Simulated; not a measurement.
**Al4W: from a guess to a relaxed structure**

Aim: relax a trial structure of Al4W and see where it ends.

Computed with an electronic-structure code (DFT PBE, scalar-relativistic, plane waves, PAW, unless a step's input says otherwise).

## Step 1: The system as given

Symmetry: I4/mmm, No. 139, tetragonal system. The conventional cell has a = 4.339 Å, b = 4.339 Å, c = 7.950 Å, α = 90.00°, β = 90.00°, γ = 90.00°. Al (site symmetry 4mm) has 1 W at 2.00 Å as nearest neighbours. Around Al (site symmetry mmm) lie 2 W at 2.17 Å. W (site symmetry 4/mmm) is surrounded by 6 Al at 2.00 to 2.17 Å.

As a file:

```xyz
5
Lattice="-2.1695 2.1695 3.9748 2.1695 -2.1695 3.9748 2.1695 2.1695 -3.9748" Properties=species:S:1:pos:R:3 pbc="T T T"
Al    0.0000    0.0000    5.9474
Al    0.0000    2.1695    0.0000
Al    2.1695    0.0000    0.0000
Al    0.0000    0.0000    2.0021
W     0.0000    0.0000    0.0000
```

Recipe of the guess: species swapped into a database cell of PbF4 (I4/mmm, No. 139), with W on the Pb sites and Al on the F sites. Its size is a rough estimate.

## Step 2: The guess as it stands, on a coarse mesh

Contents of input.yaml:

```yaml
crystal:
  lattice:
    - [-2.16953128, 2.16953128, 3.97475258]
    - [2.16953128, -2.16953128, 3.97475258]
    - [2.16953128, 2.16953128, -3.97475258]
  atoms:
    - { symbol: Al, position: [0.74815279, 0.74815279, 0.0] }
    - { symbol: Al, position: [0.5, 0.0, 0.5] }
    - { symbol: Al, position: [0.0, 0.5, 0.5] }
    - { symbol: Al, position: [0.25184721, 0.25184721, 0.0] }
    - { symbol: W, position: [0.0, 0.0, 0.0] }
basis:
  ecutwfc: 420
kpoints:
  mp_grid: { grid: [6, 6, 6] }
hamiltonian:
  xc: pbe
scf:
  occupations: { method: gaussian, width: 0.1 }
  lower_state_search: "off"
output:
  forces: true
  stress: true
  eigenvalues: true
```

Started as:

```bash
dft run input.yaml --threads 1 --pin off --max-ram 2560MiB --backend cpu --events-out ev --progress --plain --runs-dir out
```

The program printed:

```text
[... 32 lines left out ...]
SCF 1 converged in 7 iterations: F = -12525.083432 eV  dr2 = 2.86e-9
SCF converged after 7 iterations
Free energy (F): -12525.083432 eV
Harris-Foulkes:  -12525.083432 eV  (|F-HF|=1.18e-9)
Internal energy: -12525.075149 eV  (E = F + TS)
E sigma→0 (E₀):  -12525.079290 eV
Entropy (-TS):   -0.008283 eV (-1.657 meV/atom)
Fermi energy:    11.638830 eV
--- Per-component energies (eV) ---
  E_band       = -137.883872
  E_kinetic    = 577.400734
  E_local      = -1505.279145  (includes V_loc(G=0)·N_el)
  E_nonlocal   = 57.483463
  E_hartree    = 623.819244
  E_xc         = -435.933395
  E_vxc        = -367.563183  (∫ρ·V_xc dr)
  E_paw        = -10439.335348  (= ΣΔE_a)
  E_vpaw       = -147.564802  (= ΣTr[D̂ρ^β])
  E_aug_tail   = -0.000073  (compensation charges beyond the density's cutoff)
  E_ewald      = -1403.230628
  E_smearing   = -0.008283  (= −TS)
  E_closure    = -0.000000  (closes the sum)
  Σ components = -12525.083432   (vs F -12525.083432, Δ=0.00e0)
--- Forces (eV/Å), atoms counted from 1 ---
  atom   1  Al    -0.00000000    -0.00000000   -10.10182179
  atom   2  Al     0.00000000     0.00000000     0.00000000
  atom   3  Al     0.00000000     0.00000000    -0.00000000
  atom   4  Al    -0.00000000    -0.00000000    10.10182179
  atom   5  W     -0.00000000     0.00000000    -0.00000000
  max |Σ_I F_I| component: 7.11e-15 eV/Å
--- Stress (GPa, compression-positive) ---
       46.513021       0.000000       0.000000
        0.000000      46.513021       0.000000
        0.000000       0.000000      90.907606
  P = ⅓ Tr σ = 61.3112 GPa (613.112 kbar)
--- Band table (eV; the first three rows and the last of 30) ---
  k-point 0: bands = ["-60.4563", "-25.6172", "-25.1998", "-25.1998", "0.7465", "7.2439", "7.3605", "7.7925", "7.7925", "9.7849", "9.8527", "11.1070", "11.1070", "11.2546", "12.1782", "12.3278", "14.0789", "15.1539"]
  k-point 1: bands = ["-60.4553", "-25.6177", "-25.2087", "-25.2085", "1.2343", "7.0330", "7.2839", "7.4522", "7.6127", "8.3630", "10.3267", "10.3902", "10.9270", "11.5140", "12.4437", "13.1642", "14.2919", "15.6046"]
  k-point 2: bands = ["-60.4533", "-25.6187", "-25.2264", "-25.2258", "2.6281", "6.1130", "6.6239", "7.2601", "7.4900", "7.7153", "8.9303", "9.4598", "10.1672", "12.7661", "12.7945", "13.8496", "14.4432", "16.9011"]
  k-point 29: bands = ["-60.4563", "-25.6202", "-25.2002", "-25.2002", "2.9692", "3.5797", "6.4948", "7.5048", "8.6671", "8.6671", "9.4908", "9.4908", "10.1750", "11.7003", "14.1346", "16.2722", "16.7428", "16.7428"]
```

Run time: 2.5 s. Hardware: 1 thread of Arm Neoverse V2, shared host; peak memory 0.34 GiB.

From the probe: pressure 61.3 GPa, largest force 10.10 eV/Å, gap on this mesh none (metal). A guess like this is first relaxed loosely on the coarse mesh.

## Step 3: A loose first relaxation

input.yaml: that of step 2 with these lines changed.

```diff
@@ -24 +24,6 @@
   eigenvalues: true
+relax:
+  adjacent_minimum: "off"
+  f_tol: 0.04
+  max_steps: 70
+  cell: { stress_tol: 0.4 }
```

Started as:

```bash
dft run input.yaml --threads 1 --pin off --max-ram 2560MiB --backend cpu --events-out ev --progress --plain --runs-dir out
```

The program printed:

```text
Warning: RAYON_NUM_THREADS=1 ignored (pool sized by the plan → 1); use --threads N
Engine: dft, aarch64-unknown-linux-gnu
Pseudopotentials: kind: paw
Pseudopotential: Al, paw, valence charge 3, recommended cutoff 420 eV (normal), Al.paw
Pseudopotential: W, paw, valence charge 14, recommended cutoff 420 eV (normal), W.paw
Functional definition: PBE
  parameter kappa = 0.804
  parameter beta = 0.06672455060314922
  exchange = pbe_x(kappa = kappa, mu = beta*pi^2/3)
  correlation = pbe_c(beta = beta)
Crystal: 5 atoms, lattice volume = 74.835 Å³
Basis set: ecut = 420 eV, 1461 PW (Γ), exchange–correlation on 72×72×72 points (8 copies of the dense FFT grid, shifted against one another)
Bands: 18, of which v1, the nominal top of the filled ones, is band 13 counted from 1 (12 counted from 0)
Symmetry: 16 space group operations
Space group: I4/mmm (ITA 139), of the structure as read, at distance tolerance 4.2e-5 Å
k-points: 30 of 216
Non-local potential: Al, projectors of the file, l = 0: 2, l = 1: 2, l = 2: 1
Non-local potential: W, projectors of the file, l = 0: 3, l = 1: 2, l = 2: 2, l = 3: 1
PAW form: soft (Blöchl's): semilocal exchange-correlation on the pseudo side does not see the compensation charge
PAW one-centre angular grid: Al, 110 points (default); XC on 64 Gauss nodes
PAW one-centre angular grid: W, 590 points (default); XC on 64 Gauss nodes
Initial density: superposition of atomic densities (neutral atoms: chi_scale 0, normalization atom), corrected by the library's trained network
Initial wavefunctions: pseudopotential atomic-orbital guess
Functional: x = pbe(κ = 0.804, μ = 0.2195149727645171), c = pbe(β = 0.06672455060314922)
SCF iter   1: F=—  HF=-12525.092940 eV  |F-HF|=—  |Δ(HF+E_count)|=         —  Δρ=6.70e-3  dr2=4.36e-2  ethr=1.77e-3  ⟨swp⟩=6.2  Hψ=3092  notcnv=0
preconditioner: auto → Kerker (q_TF=auto, 2.288 Å⁻¹)  [metal: Δε(μ)=0.029 eV  Ē_g=6.635 eV  σ=0.100 eV  W_gap=0.16  n_scr=14 (ndim 8)  ℏωp=18.2 eV  f_vac=0.000  D(μ)=1.73/eV (n_scr^D=10)]
SCF iter   2: F=—  HF=-12525.086216 eV  |F-HF|=—  |Δ(HF+E_count)|=   6.72e-3  Δρ=3.83e-3  dr2=1.55e-2  ethr=1.68e-4  ⟨swp⟩=1.0  Hψ=780  notcnv=0
SCF iter   3: F=—  HF=-12525.083493 eV  |F-HF|=—  |Δ(HF+E_count)|=   2.72e-3  Δρ=5.87e-4  dr2=2.96e-4  ethr=5.96e-5  ⟨swp⟩=2.5  Hψ=821  notcnv=0
SCF iter   4: F=—  HF=-12525.083461 eV  |F-HF|=—  |Δ(HF+E_count)|=   3.21e-5  Δρ=2.11e-4  dr2=4.11e-5  ethr=1.14e-6  ⟨swp⟩=2.4  Hψ=758  notcnv=0
SCF iter   5: F=—  HF=-12525.083432 eV  |F-HF|=—  |Δ(HF+E_count)|=   2.91e-5  Δρ=4.54e-5  dr2=2.23e-6  ethr=1.58e-7  ⟨swp⟩=2.5  Hψ=802  notcnv=0
SCF iter   6: F=—  HF=-12525.083432 eV  |F-HF|=—  |Δ(HF+E_count)|=   3.25e-8  Δρ=1.18e-5  dr2=1.86e-7  ethr=8.58e-9  ⟨swp⟩=2.3  Hψ=763  notcnv=0
SCF iter   7: F=-12525.083432 eV  HF=-12525.083432 eV  |F-HF|=1.18e-9  |Δ(HF+E_count)|=   2.69e-8  Δρ=1.87e-6  dr2=2.86e-9  ethr=3.85e-10  ⟨swp⟩=6.6  Hψ=2439  notcnv=0
SCF 1 converged in 7 iterations: F = -12525.083432 eV  dr2 = 2.86e-9
relax step   1: F+E_penalty+E_count = -12525.08343205 eV  Δ(F+E_penalty+E_count) = +0.000e0 eV  max|allowed force component| = 1.010e1 eV/Å  Δτ_max = 0.0000 Å  P = +61.311 GPa  Ω = 74.835 Å³  (7 SCF iters, dr2 threshold 1.00e-7 eV, accepted)
Crystal: 5 atoms, lattice volume = 84.730 Å³
Basis set: ecut = 420 eV, 1677 PW (Γ), exchange–correlation on 72×72×72 points (8 copies of the dense FFT grid, shifted against one another)
Initial density: handed on by an earlier stage of this run
Initial wavefunctions: those handed on with the density
SCF iter   1: F=—  HF=-12530.898092 eV  |F-HF|=—  |Δ(HF+E_count)|=         —  Δρ=4.46e-2  dr2=4.87e0  ethr=3.10e-3  ⟨swp⟩=6.1  Hψ=2818  notcnv=0
preconditioner: auto → Kerker (q_TF=auto, 2.241 Å⁻¹)  [metal: Δε(μ)=0.095 eV  Ē_g=5.898 eV  σ=0.100 eV  W_gap=0.47  n_scr=14 (ndim 8)  ℏωp=17.1 eV  f_vac=0.000  D(μ)=1.26/eV (n_scr^D=10)]
SCF iter   2: F=—  HF=-12530.042149 eV  |F-HF|=—  |Δ(HF+E_count)|=   8.56e-1  Δρ=1.16e-2  dr2=1.57e-1  ethr=3.10e-3  ⟨swp⟩=3.1  Hψ=1200  notcnv=0  defer=13
SCF iter   3: F=—  HF=-12530.004158 eV  |F-HF|=—  |Δ(HF+E_count)|=   3.80e-2  Δρ=5.62e-3  dr2=2.64e-2  ethr=6.03e-4  ⟨swp⟩=1.2  Hψ=578  notcnv=0  defer=13
SCF iter   4: F=—  HF=-12529.995809 eV  |F-HF|=—  |Δ(HF+E_count)|=   8.35e-3  Δρ=7.62e-4  dr2=5.00e-4  ethr=1.02e-4  ⟨swp⟩=2.2  Hψ=926  notcnv=0  defer=13
SCF iter   5: F=—  HF=-12529.995725 eV  |F-HF|=—  |Δ(HF+E_count)|=   8.36e-5  Δρ=1.28e-4  dr2=2.09e-5  ethr=1.92e-6  ⟨swp⟩=2.3  Hψ=788  notcnv=0  defer=13
SCF iter   6: F=—  HF=-12529.995725 eV  |F-HF|=—  |Δ(HF+E_count)|=   2.81e-7  Δρ=2.60e-5  dr2=6.51e-7  ethr=8.02e-8  ⟨swp⟩=2.2  Hψ=706  notcnv=0  defer=13
SCF iter   7: F=-12529.995725 eV  HF=-12529.995725 eV  |F-HF|=4.93e-9  |Δ(HF+E_count)|=   8.28e-8  Δρ=4.57e-6  dr2=2.66e-8  ethr=1.92e-9  ⟨swp⟩=7.4  Hψ=2485  notcnv=0
SCF 2 converged in 7 iterations: F = -12529.995725 eV  dr2 = 2.66e-8
relax step   2: F+E_penalty+E_count = -12529.99572516 eV  Δ(F+E_penalty+E_count) = -4.912e0 eV  max|allowed force component| = 2.710e0 eV/Å  Δτ_max = 0.1957 Å  P = +24.325 GPa  Ω = 84.730 Å³  energy of the carried Pulay correction = -3.501e-3 eV  (7 SCF iters, dr2 threshold 5.00e-7 eV, accepted)
Crystal: 5 atoms, lattice volume = 94.761 Å³
Basis set: ecut = 420 eV, 1823 PW (Γ), exchange–correlation on 72×72×72 points (8 copies of the dense FFT grid, shifted against one another)
SCF iter   1: F=—  HF=-12531.499474 eV  |F-HF|=—  |Δ(HF+E_count)|=         —  Δρ=2.20e-2  dr2=1.51e0  ethr=3.10e-3  ⟨swp⟩=4.8  Hψ=2545  notcnv=0
preconditioner: auto → Kerker (q_TF=auto, 2.199 Å⁻¹)  [metal: Δε(μ)=0.075 eV  Ē_g=5.413 eV  σ=0.100 eV  W_gap=0.37  n_scr=14 (ndim 8)  ℏωp=16.2 eV  f_vac=0.000  D(μ)=1.79/eV (n_scr^D=10)]
SCF iter   2: F=—  HF=-12531.261810 eV  |F-HF|=—  |Δ(HF+E_count)|=   2.38e-1  Δρ=5.73e-3  dr2=3.49e-2  ethr=3.10e-3  ⟨swp⟩=2.3  Hψ=1031  notcnv=0  defer=8
SCF iter   3: F=—  HF=-12531.252834 eV  |F-HF|=—  |Δ(HF+E_count)|=   8.98e-3  Δρ=3.21e-3  dr2=1.26e-2  ethr=1.34e-4  ⟨swp⟩=1.3  Hψ=616  notcnv=0  defer=10
SCF iter   4: F=—  HF=-12531.249152 eV  |F-HF|=—  |Δ(HF+E_count)|=   3.68e-3  Δρ=4.70e-4  dr2=2.43e-4  ethr=4.83e-5  ⟨swp⟩=2.6  Hψ=933  notcnv=0  defer=10
SCF iter   5: F=—  HF=-12531.249208 eV  |F-HF|=—  |Δ(HF+E_count)|=   5.58e-5  Δρ=1.35e-4  dr2=3.54e-5  ethr=9.35e-7  ⟨swp⟩=2.7  Hψ=930  notcnv=0  defer=10
SCF iter   6: F=—  HF=-12531.249207 eV  |F-HF|=—  |Δ(HF+E_count)|=   1.53e-6  Δρ=3.30e-5  dr2=2.07e-6  ethr=1.36e-7  ⟨swp⟩=2.2  Hψ=738  notcnv=0  defer=10
SCF iter   7: F=-12531.249206 eV  HF=-12531.249206 eV  |F-HF|=1.66e-8  |Δ(HF+E_count)|=   1.94e-7  Δρ=5.15e-6  dr2=4.67e-8  ethr=1.92e-9  ⟨swp⟩=6.6  Hψ=2507  notcnv=0
SCF 3 converged in 7 iterations: F = -12531.249206 eV  dr2 = 4.67e-8
relax step   3: F+E_penalty+E_count = -12531.24920635 eV  Δ(F+E_penalty+E_count) = -1.253e0 eV  max|allowed force component| = 1.152e0 eV/Å  Δτ_max = 0.0764 Å  P = +7.587 GPa  Ω = 94.761 Å³  energy of the carried Pulay correction = -6.636e-3 eV  (7 SCF iters, dr2 threshold 5.00e-7 eV, accepted)
[... 11 lines left out ...]
relax step   4: F+E_penalty+E_count = -12531.48254541 eV  Δ(F+E_penalty+E_count) = -2.333e-1 eV  max|allowed force component| = 2.094e-1 eV/Å  Δτ_max = 0.1329 Å  P = +2.446 GPa  Ω = 97.348 Å³  energy of the carried Pulay correction = -7.386e-3 eV  (6 SCF iters, dr2 threshold 5.00e-7 eV, accepted)
[... 12 lines left out ...]
relax step   5: F+E_penalty+E_count = -12531.51328225 eV  Δ(F+E_penalty+E_count) = -3.074e-2 eV  max|allowed force component| = 6.601e-2 eV/Å  Δτ_max = 0.0220 Å  P = -0.061 GPa  Ω = 100.821 Å³  energy of the carried Pulay correction = -8.359e-3 eV  (6 SCF iters, dr2 threshold 5.00e-7 eV, accepted)
[... 12 lines left out ...]
relax step   6: F+E_penalty+E_count = -12531.51382498 eV  Δ(F+E_penalty+E_count) = -5.427e-4 eV  max|allowed force component| = 3.456e-2 eV/Å  Δτ_max = 0.0039 Å  P = -0.058 GPa  Ω = 100.746 Å³  energy of the carried Pulay correction = -8.338e-3 eV  (6 SCF iters, dr2 threshold 2.72e-7 eV, accepted)
[... 12 lines left out ...]
relax step   7: F+E_penalty+E_count = -12531.54860234 eV  Δ(F+E_penalty+E_count) = -3.478e-2 eV  max|allowed force component| = 3.571e-2 eV/Å  Δτ_max = 0.0000 Å  P = +0.297 GPa  Ω = 100.746 Å³  stress off target by 4.60e-1 GPa  SCF on the basis re-selected at this cell (its energy is not comparable with the rows above)  (6 SCF iters)
[... 13 lines left out ...]
relax step   8: F+E_penalty+E_count = -12531.54895832 eV  Δ(F+E_penalty+E_count) = -3.560e-4 eV  max|allowed force component| = 6.513e-4 eV/Å  Δτ_max = 0.0013 Å  P = -0.003 GPa  Ω = 101.133 Å³  energy of the carried Pulay correction = -1.055e-4 eV  (6 SCF iters, dr2 threshold 5.00e-7 eV, accepted)
iter 1 solved again at ethr=6.19e-8 eV; its pass at ethr=3.10e-3 eV (dr2=1.61e-5 eV) is discarded
SCF iter   1: F=—  HF=-12531.549068 eV  |F-HF|=—  |Δ(HF+E_count)|=         —  Δρ=2.80e-5  dr2=1.86e-8  ethr=6.19e-8  ⟨swp⟩=3.1  Hψ=4390  notcnv=0
preconditioner: auto → none  [insulator: Δε(μ)=0.128 eV  Ē_g=5.112 eV  σ=0.100 eV  W_gap=0.57  n_scr=14 (ndim 8)  ℏωp=15.7 eV  f_vac=0.000  D(μ)=2.11/eV (n_scr^D=14)  ε∞_Penn≈10.4]
SCF iter   2: F=—  HF=-12531.549064 eV  |F-HF|=—  |Δ(HF+E_count)|=   3.89e-6  Δρ=1.40e-5  dr2=4.69e-9  ethr=7.17e-11  ⟨swp⟩=2.3  Hψ=918  notcnv=0
iter 3 did not close the SCF: its close was put off for the readings that it lacked (scf_convergence_deferred on its scf_iter line)
SCF iter   3: F=-12531.549065 eV  HF=-12531.549065 eV  |F-HF|=2.24e-10  |Δ(HF+E_count)|=   9.96e-7  Δρ=4.80e-7  dr2=3.51e-10  ethr=1.81e-11  ⟨swp⟩=2.0  Hψ=804  notcnv=0
iter 4 did not close the SCF: its close was put off for the readings that it lacked (scf_convergence_deferred on its scf_iter line)
SCF iter   4: F=-12531.549065 eV  HF=-12531.549065 eV  |F-HF|=1.82e-12  |Δ(HF+E_count)|=  4.51e-10  Δρ=1.13e-7  dr2=5.71e-12  ethr=1.35e-12  ⟨swp⟩=2.2  Hψ=747  notcnv=0
iter 5 did not close the SCF: its close was put off for the readings that it lacked (scf_convergence_deferred on its scf_iter line)
SCF iter   5: F=-12531.549065 eV  HF=-12531.549065 eV  |F-HF|=1.82e-12  |Δ(HF+E_count)|=  3.64e-12  Δρ=4.03e-8  dr2=5.75e-13  ethr=1.00e-12  ⟨swp⟩=1.0  Hψ=540  notcnv=0
iter 6 did not close the SCF: its close was put off for the readings that it lacked (scf_convergence_deferred on its scf_iter line)
SCF iter   6: F=-12531.549065 eV  HF=-12531.549065 eV  |F-HF|=3.64e-12  |Δ(HF+E_count)|=  3.64e-12  Δρ=3.55e-9  dr2=1.04e-14  ethr=1.00e-12  ⟨swp⟩=1.0  Hψ=540  notcnv=0
SCF iter   7: F=-12531.549065 eV  HF=-12531.549065 eV  |F-HF|=1.82e-12  |Δ(HF+E_count)|=  1.82e-12  Δρ=9.88e-10  dr2=3.32e-16  ethr=1.00e-12  ⟨swp⟩=1.0  Hψ=1200  notcnv=0
SCF 9 converged in 7 iterations: F = -12531.549065 eV  dr2 = 3.32e-16
relax step   9: F+E_penalty+E_count = -12531.54906495 eV  Δ(F+E_penalty+E_count) = -1.066e-4 eV  max|allowed force component| = 6.450e-4 eV/Å  Δτ_max = 0.0000 Å  P = -0.003 GPa  Ω = 101.133 Å³  stress off target by 8.91e-3 GPa  SCF on the basis re-selected at this cell (its energy is not comparable with the rows above)  (7 SCF iters)
basis re-selected at this cell: Δ(F+E_penalty+E_count) = -1.066e-4 eV, ΔP = -0.000 GPa vs the last step (what re-selecting the basis moved, of the pressure what is left beyond the Pulay correction that the steps carried, after the strain that the cell walked since its last selection, with what the two solves' SCF thresholds leave and, on support functions, any second-order correction that the steps lacked; it is no measure of the basis error at this ecutwfc). This SCF's stress stands 8.91e-3 GPa from its target on what of the cell is left free (relax.cell.stress_tol is 4.00e-1 GPa) and its largest allowed force component is 6.45e-4 eV/Å (relax.f_tol is 4.00e-2 eV/Å): within both
SCF converged after 7 iterations
Free energy (F): -12531.549065 eV
Harris-Foulkes:  -12531.549065 eV  (|F-HF|=1.82e-12)
Internal energy: -12531.538529 eV  (E = F + TS)
E sigma→0 (E₀):  -12531.543797 eV
Entropy (-TS):   -0.010536 eV (-2.107 meV/atom)
Fermi energy:    7.528602 eV
--- Per-component energies (eV) ---
  E_band       = -225.391493
  E_kinetic    = 535.309907
  E_local      = -1569.115554  (includes V_loc(G=0)·N_el)
  E_nonlocal   = 46.763904
  E_hartree    = 625.468776
  E_xc         = -421.246500
  E_vxc        = -348.430068  (∫ρ·V_xc dr)
  E_paw        = -10432.813243  (= ΣΔE_a)
  E_vpaw       = -140.857165  (= ΣTr[D̂ρ^β])
  E_aug_tail   = -0.000068  (compensation charges beyond the density's cutoff)
  E_ewald      = -1315.905751
  E_smearing   = -0.010536  (= −TS)
  E_closure    = -0.000000  (closes the sum)
  Σ components = -12531.549065   (vs F -12531.549065, Δ=0.00e0)
--- Forces (eV/Å), atoms counted from 1 ---
  atom   1  Al    -0.00000000    -0.00000000     0.00064504
  atom   2  Al     0.00000000     0.00000000     0.00000000
  atom   3  Al     0.00000000     0.00000000     0.00000000
  atom   4  Al     0.00000000    -0.00000000    -0.00064504
  atom   5  W     -0.00000000     0.00000000     0.00000000
  max |Σ_I F_I| component: 1.39e-17 eV/Å
--- Stress (GPa, compression-positive) ---
        0.000519       0.000000      -0.000000
        0.000000       0.000519       0.000000
        0.000000      -0.000000      -0.008912
  P = ⅓ Tr σ = -0.0026 GPa (-0.026 kbar)
--- Band table (eV; the first three rows and the last of 30) ---
  k-point 0: bands = ["-65.0738", "-29.4957", "-29.4957", "-29.3689", "-1.4104", "3.8578", "4.6142", "5.8367", "5.8367", "5.9460", "6.6550", "6.6550", "6.8907", "7.0704", "7.4269", "8.2648", "10.6568", "10.6568"]
  k-point 1: bands = ["-65.0737", "-29.4972", "-29.4971", "-29.3689", "-1.0336", "3.7362", "4.6025", "4.8191", "4.8538", "5.1355", "6.6927", "6.7350", "7.1402", "7.4279", "8.8088", "9.2722", "9.8324", "10.2538"]
  k-point 2: bands = ["-65.0735", "-29.5001", "-29.5000", "-29.3691", "0.0479", "3.2233", "3.5946", "4.1905", "4.3402", "4.5286", "5.7012", "6.4376", "6.8639", "8.4990", "8.9365", "10.1845", "10.8101", "11.1931"]
  k-point 29: bands = ["-65.0738", "-29.4958", "-29.4958", "-29.3693", "0.0123", "1.4524", "3.3572", "4.2064", "5.1907", "5.1907", "7.1011", "7.4214", "7.4214", "7.4247", "10.2043", "11.8029", "11.8120", "11.8120"]
--- Relaxed structure (7 steps of the walk, 7 accepted, 2 SCFs on fresh bases) ---
  F+E_penalty+E_count = -12531.54906495 eV   max|allowed force component| = 6.450e-4 eV/Å   (the final SCF, on the basis selected at the relaxed cell)
  cell:  # Å, volume = 101.1331 Å³
    - [-2.4348940532177403, 2.4348940532177403, 4.264551093249371]
    - [2.4348940532177403, -2.4348940532177403, 4.264551093249371]
    - [2.4348940532177403, 2.4348940532177403, -4.264551093249371]
  atoms:
    - { symbol: Al, position: [0.6993228415478303, 0.6993228415478303, -3.289643220080448e-34] }
    - { symbol: Al, position: [0.5, 3.382375800312152e-19, 0.5] }
    - { symbol: Al, position: [3.3823758003121423e-19, 0.5, 0.5] }
    - { symbol: Al, position: [0.30067715845216986, 0.30067715845216986, -9.735813468515623e-34] }
    - { symbol: W, position: [3.3823758003121423e-19, 3.3823758003121486e-19, 5.591057081190926e-34] }
```

Run time: 25 s. Hardware: 1 thread of Arm Neoverse V2, shared host; peak memory 0.39 GiB.

Relaxation path:

| step | energy from step 1 (eV/cell) | largest force component (eV/Å) | pressure (GPa) | volume (Å³) |
| --- | --- | --- | --- | --- |
| 1 | 0.0000 | 10.1018 | 61.31 | 74.83 |
| 2 | -4.9123 | 2.7105 | 24.33 | 84.73 |
| 3 | -6.1658 | 1.1516 | 7.59 | 94.76 |
| 4 | -6.3991 | 0.2094 | 2.45 | 97.35 |
| 5 | -6.4299 | 0.0660 | -0.06 | 100.82 |
| 6 | -6.4304 | 0.0346 | -0.06 | 100.75 |
| 7 | -6.4652 | 0.0357 | 0.30 | 100.75 |
| 8 | -6.4655 | 0.0007 | 0.00 | 101.13 |
| 9 | -6.4656 | 0.0006 | 0.00 | 101.13 |

Step 1 is the start. Steps 7, 9 each repeat the geometry before them on a plane-wave basis chosen anew, so the energy can jump there without any move.

Lengths and angles in the start's conventional setting:

|  | before | after | change |
| --- | --- | --- | --- |
| a (Å) | 4.339 | 4.870 | +12.2 % |
| b (Å) | 4.339 | 4.870 | +12.2 % |
| c (Å) | 7.950 | 8.529 | +7.3 % |
| volume (Å³/atom) | 14.97 | 20.23 | +35.1 % |
| shortest distance (Å) | 2.002 | 2.435 | +21.6 % |
| space group (0.01 Å) | I4/mmm | I4/mmm | same |

Forces and stress were held to the start's 16 operations: a distortion of lower symmetry was not tested.

(Part 1 of 2 ends here.)
